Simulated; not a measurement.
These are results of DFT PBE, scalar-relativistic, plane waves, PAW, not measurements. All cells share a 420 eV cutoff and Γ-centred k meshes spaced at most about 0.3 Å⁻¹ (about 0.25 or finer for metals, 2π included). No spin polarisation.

Temperature and zero-point effects are left out.

Compare these two cells of TaIr₂PtAu₃, each relaxed at this level.

A.

```xyz
7
Lattice="3.9192 0.0000 0.0000 0.0000 3.9192 0.0000 0.0000 0.0000 8.1630" Properties=species:S:1:pos:R:3 pbc="T T T"
Ta    0.0000    0.0000    7.5626
Ir    1.9596    0.0000    1.0388
Ir    0.0000    1.9596    1.0388
Pt    1.9596    1.9596    3.0556
Au    0.0000    0.0000    3.2435
Au    1.9596    0.0000    5.4331
Au    0.0000    1.9596    5.4331
```

B.

```xyz
7
Lattice="3.9146 0.0000 0.0000 0.0000 3.9146 0.0000 0.0000 0.0000 8.1930" Properties=species:S:1:pos:R:3 pbc="T T T"
Ta    1.9573    1.9573    5.6499
Ir    1.9573    0.0000    4.0120
Ir    0.0000    1.9573    4.0120
Pt    1.9573    1.9573    1.8773
Au    1.9573    0.0000    7.8143
Au    0.0000    1.9573    7.8143
Au    0.0000    0.0000    1.9097
```

**Question.** Which placement of the atoms is lower in energy, and by how much?

**Answer.** A is lower, by 28 meV/atom. The two share one framework of sites and differ in which element sits where. A has space group P4mm (No. 99), 17.9 Å³/atom and no gap on its mesh; B has space group P4mm (No. 99), 17.9 Å³/atom and no gap. Counting all near atoms (those within 1.25 times the shortest distance at each site; a plus sign parts nearer from farther groups; a slash parts the counts of unlike sites), A and B both have Ta 4+4, Ir 10, Pt 12, Au 10/12. In A, Ta is surrounded by 4 Ir at 2.55 Å and 4 Au at 2.89 Å; around Ir lie 2 Ta at 2.55 Å, 4 Ir at 2.77 Å, 2 Pt at 2.81 Å and 2 Au at 2.95 Å; Pt is surrounded by 4 Au at 2.78 Å, 4 Ir at 2.81 Å and 4 Au at 3.08 Å; Au on a site of symmetry 4mm is surrounded by 4 Pt at 2.78 Å, 4 Au at 2.94 Å and 4 Ir at 2.95 Å; 1 more site not described. In B, Ta is surrounded by 4 Ir at 2.55 Å and 4 Au at 2.92 Å; around Ir lie 2 Ta at 2.55 Å, 4 Ir at 2.77 Å, 2 Au at 2.87 Å and 2 Pt at 2.90 Å; around Pt lie 4 Au at 2.77 Å, 4 Ir at 2.90 Å and 4 Au at 2.99 Å; Au on a site of symmetry 2mm has 4 Au at 2.77 Å, 2 Ta at 2.92 Å, 2 Pt at 2.99 Å and 2 Au at 3.01 Å; 1 more site not described. Both come from invented guesses.

The k mesh leaves some 4 meV/atom of noise in the energy of each metallic cell. Spin–orbit coupling, which can matter for Au, Ir, Pt and Ta, is left out.
